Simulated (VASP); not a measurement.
## Ge48H18O: single point with PBE+D3(BJ)

The system is Ge48H18O, a slab with vacuum.

```
Ge H O
1.0
     8.00162    8.00162    0.00000
    -8.00162    8.00162    0.00000
     0.00000    0.00000   23.74190
Ge H O
48 18 1
Cartesian
  3.2089 8.0016 10.0819
  0.7919 12.0024 10.0819
  -7.2097 8.0016 10.7419
  0.7919 4.0008 10.0819
  3.2089 12.0024 10.7419
  -4.7927 8.0016 10.0819
  3.2089 4.0008 10.7419
  0.7919 8.0016 10.7419
  4.0008 10.0020 9.0974
  0.0000 14.0028 9.0974
  0.0000 2.0004 9.0974
  0.0000 6.0012 9.0974
  -4.0008 6.0012 9.0974
  -4.0008 10.0020 9.0974
  4.0008 6.0012 9.0974
  0.0000 10.0020 9.0974
  -2.0004 2.0004 7.6829
  -6.0012 6.0012 7.6829
  2.0004 2.0004 7.6829
  2.0004 6.0012 7.6829
  -2.0004 6.0012 7.6829
  -2.0004 10.0020 7.6829
  6.0012 6.0012 7.6829
  2.0004 10.0020 7.6829
  6.0012 8.0016 6.2684
  2.0004 12.0024 6.2684
  -6.0012 8.0016 6.2684
  2.0004 4.0008 6.2684
  -2.0004 4.0008 6.2684
  -2.0004 8.0016 6.2684
  -2.0004 12.0024 6.2684
  2.0004 8.0016 6.2684
  4.0008 8.0016 4.8539
  0.0000 12.0024 4.8539
  0.0000 0.0000 4.8539
  0.0000 4.0008 4.8539
  -4.0008 4.0008 4.8539
  -4.0008 8.0016 4.8539
  4.0008 4.0008 4.8539
  0.0000 8.0016 4.8539
  4.0008 10.0020 3.4394
  0.0000 14.0028 3.4394
  0.0000 2.0004 3.4394
  0.0000 6.0012 3.4394
  -4.0008 6.0012 3.4394
  -4.0008 10.0020 3.4394
  4.0008 6.0012 3.4394
  0.0000 10.0020 3.4394
  5.2174 10.0020 2.5000
  2.7842 10.0020 2.5000
  1.2166 14.0028 2.5000
  -1.2166 14.0028 2.5000
  1.2166 2.0004 2.5000
  -1.2166 2.0004 2.5000
  1.2166 6.0012 2.5000
  -1.2166 6.0012 2.5000
  -2.7842 6.0012 2.5000
  -5.2174 6.0012 2.5000
  -2.7842 10.0020 2.5000
  -5.2174 10.0020 2.5000
  5.2174 6.0012 2.5000
  2.7842 6.0012 2.5000
  1.2166 10.0020 2.5000
  -1.2166 10.0020 2.5000
  -3.1472 8.0788 12.2993
  -4.5873 7.9244 12.8355
  -4.0658 8.0016 12.0342
```

The cell was built by a generator and needn't be a form met in nature.

| Property | Result |
| --- | --- |
| Program | VASP 6.6.1 |
| Task | single point |
| Functional | PBE |
| Dispersion | D3(BJ) |
| Potentials or basis | VASP PAW PBE potentials, release 64 (Ge_d, H, O) |
| Cutoff | 400 eV |
| k mesh | 1 × 1 × 1 |
| Occupations | gaussian, width 0.05 eV |
| Spin | no spin polarisation |
| Further INCAR settings | LREAL = Auto; ALGO = Fast; EDIFF = 1e-07; ISYM = 0 |

| Item | Value |
| --- | --- |
| Largest force | 1.274 eV/Å |
| Band gap on the k mesh | 0.06 eV, direct |
| Dispersion energy per atom | -0.176 eV |

Forces in eV/Å, atoms in the order of the input:
```
Ge  -0.121 -0.002 -0.528
Ge   0.135  0.009 -0.511
Ge  -1.123 -0.005 -0.108
Ge   0.130 -0.007 -0.508
Ge   1.084  0.016  0.065
Ge  -0.323 -0.010 -0.736
Ge   1.089 -0.014  0.068
Ge  -1.102 -0.001  0.011
Ge  -0.099  1.080  0.541
Ge   0.097  1.093  0.559
Ge   0.098 -1.094  0.561
Ge   0.098  1.047  0.524
Ge  -0.233 -1.193  0.364
Ge  -0.227  1.196  0.373
Ge  -0.097 -1.079  0.540
Ge   0.098 -1.050  0.524
Ge   0.009 -0.016  0.276
Ge   0.190 -0.102 -0.452
Ge   0.185  0.101 -0.452
Ge  -0.009  0.000 -0.471
Ge  -0.041  0.007  0.279
Ge  -0.037 -0.010  0.277
Ge   0.009  0.015  0.278
Ge  -0.008  0.004 -0.471
Ge   0.037 -0.001 -0.051
Ge   0.191  0.074 -0.188
Ge  -0.302 -0.002 -0.212
Ge   0.193 -0.072 -0.188
Ge  -0.019  0.010 -0.045
Ge   0.039  0.000 -0.060
Ge  -0.021 -0.007 -0.046
Ge  -0.252 -0.001 -0.189
Ge  -0.046  0.001 -0.198
Ge   0.078 -0.029 -0.174
Ge   0.115  0.001 -0.135
Ge   0.077  0.028 -0.174
Ge  -0.099  0.006 -0.135
Ge  -0.053  0.001 -0.185
Ge  -0.099 -0.007 -0.135
Ge   0.081  0.000 -0.138
Ge   0.055  0.004  0.016
Ge  -0.067  0.018  0.016
Ge  -0.067 -0.018  0.016
Ge  -0.071 -0.006  0.020
Ge   0.050 -0.009  0.013
Ge   0.050  0.008  0.013
Ge   0.055 -0.005  0.017
Ge  -0.072  0.006  0.019
H   -0.068 -0.022  0.036
H    0.060 -0.009  0.042
H   -0.065 -0.016  0.036
H    0.074 -0.028  0.017
H   -0.065  0.016  0.036
H    0.074  0.029  0.017
H   -0.061 -0.010  0.037
H    0.080 -0.016  0.026
H   -0.076  0.021  0.036
H    0.066  0.012  0.041
H   -0.076 -0.021  0.035
H    0.065 -0.012  0.041
H   -0.068  0.022  0.036
H    0.060  0.009  0.042
H   -0.061  0.010  0.037
H    0.080  0.016  0.025
H    0.946  0.084 -0.022
H   -0.779 -0.090  0.534
O    0.163  0.018  0.071
```

Levels at points of the mesh, in eV from the valence-band top:
| k point | band 345 | band 346 | band 347 | band 348 | band 349 | band 350 | band 351 | band 352 |
| --- | --- | --- | --- | --- | --- | --- | --- | --- |
| (0.00, 0.00, 0.00) | -0.15 | -0.14 | -0.08 | 0.00 | 0.06 | 0.53 | 0.81 | 0.84 |

It took 10 min on 8 MPI ranks on Intel(R) Xeon(R) Platinum 8488C (Sapphire Rapids), with other jobs on the host, peak memory 0.58 GiB a rank.
